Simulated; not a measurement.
# ZrAl3 (AuCu3 type): a single-point run

Aim: a sound single-point run of ZrAl3 (AuCu3 type). The structure is shown as the input types it.

Method: DFT PBE, scalar-relativistic, plane waves, PAW.

1 further run of the same task is left out (it didn't finish). Runs told in other sessions of the task aren't counted.

## (1) The starting structure

It takes space group Pm-3m (No. 221, cubic). Conventional cell: a = 4.104 Å, b = 4.104 Å, c = 4.104 Å, α = 90.00°, β = 90.00°, γ = 90.00°. Around Zr (site symmetry m-3m) lie 12 Al at 2.90 Å. Around Al (site symmetry 4/mmm) lie 4 Zr at 2.90 Å and 8 Al at 2.90 Å.

Structure file:

```cif
data_structure
_symmetry_space_group_name_H-M 'P 1'
_symmetry_Int_Tables_number 1
_cell_length_a 4.1043
_cell_length_b 4.1043
_cell_length_c 4.1043
_cell_angle_alpha 90.000
_cell_angle_beta 90.000
_cell_angle_gamma 90.000
_cell_volume 69.14
loop_
_atom_site_label
_atom_site_type_symbol
_atom_site_fract_x
_atom_site_fract_y
_atom_site_fract_z
_atom_site_occupancy
Zr1 Zr 0.00000 0.00000 0.00000 1
Al1 Al 0.00000 0.50000 0.50000 1
Al2 Al 0.50000 0.50000 0.00000 1
Al3 Al 0.50000 0.00000 0.50000 1
```

## (2) The run

input.yaml

```yaml
crystal:
  lattice:
    - [4.1043322881, 0.0, 0.0]
    - [0.0, 4.1043322881, 0.0]
    - [0.0, 0.0, 4.1043322881]
  atoms:
    - { symbol: Zr, position: [0.0, 0.0, 0.0] }
    - { symbol: Al, position: [0.0, 0.5, 0.5] }
    - { symbol: Al, position: [0.5, 0.5, 0.0] }
    - { symbol: Al, position: [0.5, 0.0, 0.5] }
basis:
  ecutwfc: 420
  ecutrho_ratio: 4
kpoints:
  mp_grid: { grid: [8, 8, 8] }
hamiltonian:
  xc: pbe
scf:
  occupations: { method: methfessel_paxton, width: 2.0 }
  max_iter: 100
output:
  forces: true
  stress: true
```

Command:

```sh
$ dft run input.yaml --threads 2 --pin off --max-ram 2662MiB --backend cpu --events-out ev --progress --plain --runs-dir out
```

**Question.** How will this run end, and is anything wrong with its input?

The program finished normally. That alone doesn't make the input a sound one.

Look at the input: scf.occupations.method is methfessel_paxton; scf.occupations.width is 2.0. Occupations are smeared over electronvolts, wider than many features of the bands.

The test: set scf.occupations.method to gaussian and scf.occupations.width to 0.05.

Timing: of two timed runs behind this (inputs of 4 atoms), the shorter took 1.3 s of wall time and the longer 1.6 s, on 2 threads of Arm Neoverse V1. Among them: PBE single point, 1.3 s. The hosts were shared with other jobs. The program was a development build.
